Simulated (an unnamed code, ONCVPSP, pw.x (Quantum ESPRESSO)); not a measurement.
From atom to crystal: ONCV potential for phosphorus

P, optimised norm-conserving Vanderbilt (ONCV), made with ONCVPSP 4.0.1 (PBE, scalar-relativistic). Core [Ne], reference 3s2 3p3. Waves: 3s: rc 1.55 bohr, ncon 4, nbas 9, qcut 5.3 1/bohr, 2 projectors, debl 0.4 Ha; 3p: rc 1.80 bohr, ncon 5, nbas 9, qcut 4.6 1/bohr, 2 projectors, debl 0.7 Ha; d scattering state at 0.02 Ha: rc 1.95 bohr, ncon 5, nbas 10, qcut 4.9 1/bohr, 2 projectors, debl 3.1 Ha. Local part: polynomial inside 1.50 bohr (lpopt 1, dvloc0 0 Ha). Core correction: polynomial model core, fcfact 0.3.

In the s channel the program set the typed energies aside and used -0.513, 0.250 Ha.

Crystal test: sc P in pw.x 7.5, no spin, 13³ k-points, Fermi–Dirac smearing 0.01 Ry, cutoffs 50/200 Ry. The reference is all-electron LAPW (unnamed code) with the same functional, mesh and smearing; V0 and B0 come from Birch–Murnaghan fits to the pressures at five volumes. Errors are pseudo minus all-electron; Δ is the rms difference of the E(V) curves that follow from these fits, minima aligned, over ±6 % about the mean V0. Mesh and smearing are coarse, so the numbers serve the comparison and aren't converged zero-temperature values; the lattice is a test structure that the element need not adopt.

All-electron: a0 = 2.447 Å (V0 = 14.66 Å³/atom), B0 = 113.3 GPa.

Q: How far does the potential miss the all-electron equation of state?

A: mean pressure error (GPa): -0.01; a0 (Å): 2.447; a0 error (%): -0.00; B0 error (%): -0.5; Δ (meV/atom): 0.0.

```tsv
V (Å³/atom)	P all-electron (GPa)	P pseudo (GPa)
13.890	7.01	6.98
14.255	3.42	3.40
14.621	0.27	0.26
14.987	-2.41	-2.40
15.352	-4.62	-4.60
```

Q: At the middle volume, how do free energy and pressure move when the wave cutoff is lowered (ecutrho kept at four times it)?

A:

| cutoff (Ry) | shift of F (meV/atom) | shift of P (GPa) |
| --- | --- | --- |
| 22 | +31.9 | -1.19 |
| 30 | +5.8 | -0.09 |
| 40 | +2.8 | -0.08 |

The run at the middle volume (84 k-points, 6 iterations) took about 5.1 s on one core of a shared host (Intel(R) Xeon(R) 6975P-C, 192 threads, 756 GiB, load 136).
